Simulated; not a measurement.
# K2PdBr4: the cost of one run

Computed with an electronic-structure code (DFT PBEsol, scalar-relativistic, plane waves, PAW, unless a step's input says otherwise).

1 further run of the same task is left out (it didn't finish).

**1. The starting structure**

Symmetry: P4/mmm, No. 123, tetragonal system. Conventional cell: a = 7.040 Å, b = 7.040 Å, c = 4.100 Å, α = 90.00°, β = 90.00°, γ = 90.00°. K (site symmetry mmm) is surrounded by 8 Cl at 3.23 Å. Pd (site symmetry 4/mmm) has 4 Cl at 2.29 Å as nearest neighbours. Around Cl (site symmetry m2m) lie 1 Pd at 2.29 Å and 4 K at 3.23 Å.

As a file:

```xyz
7
Lattice="7.0400 0.0000 0.0000 0.0000 7.0400 0.0000 0.0000 0.0000 4.1000" Properties=species:S:1:pos:R:3 pbc="T T T"
K     0.0000    3.5200    2.0500
K     3.5200    0.0000    2.0500
Pd    0.0000    0.0000    0.0000
Cl    1.6192    1.6192    0.0000
Cl    5.4208    1.6192    0.0000
Cl    5.4208    5.4208    0.0000
Cl    1.6192    5.4208    0.0000
```

The structure comes from the Crystallography Open Database.

**2. Substitution of an element, cell strained: Cl → Br, first probe**

What differs from the listed cell: Br takes all sites of Cl, and lengths are scaled by 1.045 as a first guess of the size; strain xx, yy, zz, yz, xz, xy = +4.3, +4.3, -1.7, +0.0, +0.0, +0.0 %; atoms moved by 0.03 Å root mean square, at most 0.04 Å.

input.yaml reads:

```yaml
crystal:
  lattice:
    - [7.6723314112, 0.0, 0.0]
    - [0.0, 7.6723314112, 0.0]
    - [0.0, 0.0, 4.2111098795]
  atoms:
    - { symbol: K, position: [0.0, 0.5, 0.5] }
    - { symbol: K, position: [0.5, 0.0, 0.5] }
    - { symbol: Pd, position: [0.0, 0.0, 0.0] }
    - { symbol: Br, position: [0.2339861407, 0.2339861407, 0.0] }
    - { symbol: Br, position: [0.7660138593, 0.2339861407, 0.0] }
    - { symbol: Br, position: [0.7660138593, 0.7660138593, 0.0] }
    - { symbol: Br, position: [0.2339861407, 0.7660138593, 0.0] }
basis:
  ecutwfc: 420
kpoints:
  mp_grid: { grid: [4, 4, 4] }
hamiltonian:
  xc: pbesol
scf:
  occupations: { method: gaussian, width: 0.1 }
output:
  forces: true
  stress: true
  eigenvalues: true
```

Run with:

```
$ dft run input.yaml --threads 1 --pin off --max-ram 2560MiB --backend cpu --events-out ev --progress --plain --runs-dir out
```

Q: Estimate wall time and peak memory on 1 thread of an x86-64 CPU, shared host.

About 7.6 s, with a peak of 0.6 GiB.
